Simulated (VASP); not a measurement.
# Ta4N3 (a cell with a defect) in VASP: relaxation of cell and atoms with PBE

Aim: the relaxation of cell and atoms of Ta4N3 (a cell with a defect) with PBE.

Everything below comes from runs of VASP 6.6.1. Logs are shortened: lines on timing, memory, paths and dates and some standing lists are left out, and cuts for length are marked.

## (1) Starting point

The cell holds a defect, 7 atoms: a = 4.400 Å, b = 4.400 Å, c = 4.400 Å, α = 90.00°, β = 90.00°, γ = 90.00°.

The cell was built by a generator and needn't be a form met in nature.

## (2) Relaxation of cell and atoms, PBE

Input file INCAR:

```
SYSTEM = Ta4N3
PREC = Accurate
ENCUT = 600
EDIFF = 1E-7
ISMEAR = 1
SIGMA = 0.2
LREAL = .False.
LASPH = .True.
NELM = 80
ALGO = Normal
ISIF = 3
LWAVE = .False.
LCHARG = .False.
GGA = PE
IBRION = 2
NSW = 40
EDIFFG = -0.02
KPAR = 4
```

Input file KPOINTS:

```
Automatic mesh
0
Gamma
  10 10 10
  0 0 0
```

Input file POSCAR:

```
Ta4N3
1.0
    4.4000000000      0.0000000000      0.0000000000
    0.0000000000      4.4000000000      0.0000000000
    0.0000000000      0.0000000000      4.4000000000
Ta N
4 3
Direct
    0.0000000000      0.0000000000      0.0000000000
    0.0000000000      0.5000000000      0.5000000000
    0.5000000000      0.0000000000      0.5000000000
    0.5000000000      0.5000000000      0.0000000000
    0.5000000000      0.0000000000      0.0000000000
    0.0000000000      0.5000000000      0.0000000000
    0.0000000000      0.0000000000      0.5000000000
```

Potentials or basis: VASP PAW PBE potentials, release 64 (Ta_pv, N).

Command:

```bash
cat potpaw_PBE.64/Ta_pv/POTCAR potpaw_PBE.64/N/POTCAR > POTCAR
mpirun -np 4 vasp_std > vasp.out
```

OUTCAR:

```text
SYSTEM = Ta4N3
   PREC = Accurate
   ENCUT = 600
   EDIFF = 1E-7
   ISMEAR = 1
   LREAL = .False.
   LASPH = .True.
   NELM = 80
   ISIF = 3
   GGA = PE
   IBRION = 2
   NSW = 40
   EDIFFG = -0.02

 ion  position               nearest neighbor table
   1  0.000  0.000  0.000-   5 2.20   6 2.20   7 2.20   7 2.20   6 2.20   5 2.20   2 3.11   3 3.11
                             2 3.11   2 3.11   4 3.11   3 3.11   2 3.11   3 3.11   4 3.11   4 3.11
   2  0.000  0.500  0.500-   6 2.20   7 2.20   6 2.20   7 2.20   3 3.11   1 3.11   4 3.11   4 3.11
                             1 3.11   3 3.11   1 3.11   1 3.11   3 3.11   4 3.11   4 3.11   3 3.11
   3  0.500  0.000  0.500-   5 2.20   7 2.20   5 2.20   7 2.20   2 3.11   1 3.11   4 3.11   4 3.11
                             2 3.11   4 3.11   4 3.11   1 3.11   2 3.11   1 3.11   1 3.11   2 3.11
   4  0.500  0.500  0.000-   5 2.20   6 2.20   5 2.20   6 2.20   2 3.11   2 3.11   3 3.11   1 3.11
                             3 3.11   3 3.11   3 3.11   1 3.11   2 3.11   1 3.11   2 3.11   1 3.11
   5  0.500  0.000  0.000-   1 2.20   3 2.20   4 2.20   3 2.20   4 2.20   1 2.20
   6  0.000  0.500  0.000-   1 2.20   2 2.20   4 2.20   2 2.20   1 2.20   4 2.20
   7  0.000  0.000  0.500-   1 2.20   2 2.20   3 2.20   1 2.20   2 2.20   3 2.20

  LATTYP: Found a simple cubic cell.
 ALAT       =     4.4000000000

  Lattice vectors:

 A1 = (   4.4000000000,   0.0000000000,   0.0000000000)
 A2 = (   0.0000000000,   4.4000000000,   0.0000000000)
 A3 = (   0.0000000000,   0.0000000000,   4.4000000000)

Analysis of symmetry for initial positions (statically):
=====================================================================
 Subroutine PRICEL returns:
 Original cell was already a primitive cell.

 Routine SETGRP: Setting up the symmetry group for a
 simple cubic supercell.

 Subroutine GETGRP returns: Found 48 space group operations
 (whereof 48 operations were pure point group operations)
 out of a pool of 48 trial point group operations.

The static configuration has the point symmetry O_h .

Analysis of symmetry for dynamics (positions and initial velocities):
=====================================================================
 Subroutine PRICEL returns:
 Original cell was already a primitive cell.

 Routine SETGRP: Setting up the symmetry group for a
 simple cubic supercell.

 Subroutine GETGRP returns: Found 48 space group operations
 (whereof 48 operations were pure point group operations)
 out of a pool of 48 trial point group operations.

The dynamic configuration has the point symmetry O_h .

[... 121 lines left out ...]
   EMIN   =  10.00;   EMAX   =-10.00  energy-range for DOS
   EFERMI =   0.00;   METHOD = LEGACY
   ISMEAR =     1;   SIGMA  =   0.20  broadening in eV -4-tet -1-fermi 0-gaus
   EFERMI_NEDOS =   21; number of points for ismear=-14 and -15
   IALGO  =     38    algorithm
   IMIX   =      4    mixing-type and parameters
     AMIX     =   0.40;   BMIX     =  1.00
     AMIX_MAG =   1.60;   BMIX_MAG =  1.00
  volume/ion in A,a.u.               =      12.17        82.12
  Fermi-wavevector in a.u.,A,eV,Ry     =   1.448459  2.737190 28.545472  2.098033
  Thomas-Fermi vector in A             =   2.566297
   LORBIT       =      0    0 simple, 1 ext, 2 COOP (PROOUT), +10 PAW based schemes
   GGA     = PE    functional components
   LHFCALC =     F    Hartree Fock is set to
   AEXX    =    0.0000 exact exchange contribution
   IVDW    =     0    specifies the selected vdW correction
   LEPSILON=     F    determine dielectric tensor
   LRPA    =     F    only Hartree local field effects (RPA)
 conjugate gradient relaxation of ions
 non-spin polarized calculation
 Methfessel and Paxton  Order N= 1 SIGMA  =   0.20
  energy-cutoff  :      600.00
  volume of cell :       85.18
 maximum number of plane-waves:      2897
 NGX is ok and might be reduce to    36
   NGX = 17   NGY = 17   NGZ = 17

--------------------------------------- Ionic step        1  -------------------------------------------

 number of electron      59.0000015 magnetization

 Free energy of the ion-electron system (eV)
  ---------------------------------------------------
  ext. energy  EPLUGINS =         0.00000000
  ---------------------------------------------------
  free energy    TOTEN  =       -78.43523332 eV

  energy without entropy =      -78.42567373  energy(sigma->0) =      -78.43204679

------------------------ aborting loop because EDIFF is reached ----------------------------------------

  FORCE on cell =-STRESS in cart. coord.  units (eV):
  Direction    XX          YY          ZZ          XY          YZ          ZX
  --------------------------------------------------------------------------------------
  -------------------------------------------------------------------------------------
  Total       -2.4058149     -2.4058149     -2.4058149     -0.0000000      0.0000000      0.0000000
  in kB      -45.2496024    -45.2496024    -45.2496024     -0.0000000      0.0000000      0.0000000
  external PRESSURE =     -45.2496024 kB  Pullay stress =       0.0000000 kB
[... 69 lines left out ...]
--------------------------------------- Ionic step        3  -------------------------------------------

 number of electron      59.0000010 magnetization

 Free energy of the ion-electron system (eV)
  ---------------------------------------------------
  ext. energy  EPLUGINS =         0.00000000
  ---------------------------------------------------
  free energy    TOTEN  =       -78.45361747 eV

  energy without entropy =      -78.44428211  energy(sigma->0) =      -78.45050568

 E-fermi :   8.0899     XC(G=0): -13.1068

 val. band max:        8.0870641499   @ k =   0.4000   0.2000   0.2000
 cond. band min:       8.0910402585   @ k =   0.3000   0.2000   0.2000
 fundamental gap:      0.0039761085
 Fermi energy:         8.0898554898

 k-point     1 :       0.0000    0.0000    0.0000
  band No.  band energies     occupation
      1     -28.0594      2.00000
      2     -28.0594      2.00000
      3     -28.0594      2.00000
      4     -27.1939      2.00000
      5     -27.1939      2.00000
      6     -27.1939      2.00000
[... 901 lines left out ...]
     34      10.4362     -0.00000
     35      10.8038     -0.00000

 [... further k-points ...]

------------------------ aborting loop because EDIFF is reached ----------------------------------------

  FORCE on cell =-STRESS in cart. coord.  units (eV):
  Direction    XX          YY          ZZ          XY          YZ          ZX
  --------------------------------------------------------------------------------------
  -------------------------------------------------------------------------------------
  Total       -0.0267280     -0.0267280     -0.0267280      0.0000000     -0.0000000      0.0000000
  in kB       -0.5103024     -0.5103024     -0.5103024      0.0000000     -0.0000000      0.0000000
  external PRESSURE =      -0.5103024 kB  Pullay stress =       0.0000000 kB
[... 22 lines left out ...]
  FREE ENERGIE OF THE ION-ELECTRON SYSTEM (eV)
  ---------------------------------------------------
  free  energy   TOTEN  =       -78.4536174695 eV

  energy  without entropy=      -78.4442821071  energy(sigma->0) =      -78.45050568

 reached required accuracy - stopping structural energy minimisation
```

It took 3.5 min on 4 MPI ranks of Intel Xeon Platinum 8375C at 2.90GHz (Ice Lake), shared host; peak memory 0.31 GiB.

Results:

```yaml
Free_energy: -78.4536 eV
Relaxed_volume: 11.99 Å³/atom
Relaxed_cell: a = 4.378 Å, b = 4.378 Å, c = 4.378 Å, α = 90.00°, β = 90.00°, γ = 90.00°
Space_group_after_relaxing_to_0.05_Å: Pm-3m (No. 221)
Energy_gained_by_relaxing: 2.6 meV/atom
Ionic_steps: 3
Pressure_after_relaxing: -0.1 GPa
Band_gap_on_the_k_mesh: none (metal or under the smearing width)
```

Step by step:
```tsv
step	energy change (eV)	largest force (eV/Å)	pressure (GPa)	volume (Å³)
1	0.0000	0.0000	-4.52	85.18
2	0.0834	0.0000	11.67	81.02
3	-0.0184	0.0000	-0.05	83.92
```

Final structure:
```
Ta N
1.0
     4.37808    0.00000    0.00000
     0.00000    4.37808    0.00000
     0.00000    0.00000    4.37808
Ta N
4 3
Direct
  0.00000 0.00000 0.00000
  0.00000 0.50000 0.50000
  0.50000 0.00000 0.50000
  0.50000 0.50000 0.00000
  0.50000 0.00000 0.00000
  0.00000 0.50000 0.00000
  0.00000 0.00000 0.50000
```

Spin-orbit coupling is left out, which matters for the levels of Ta.
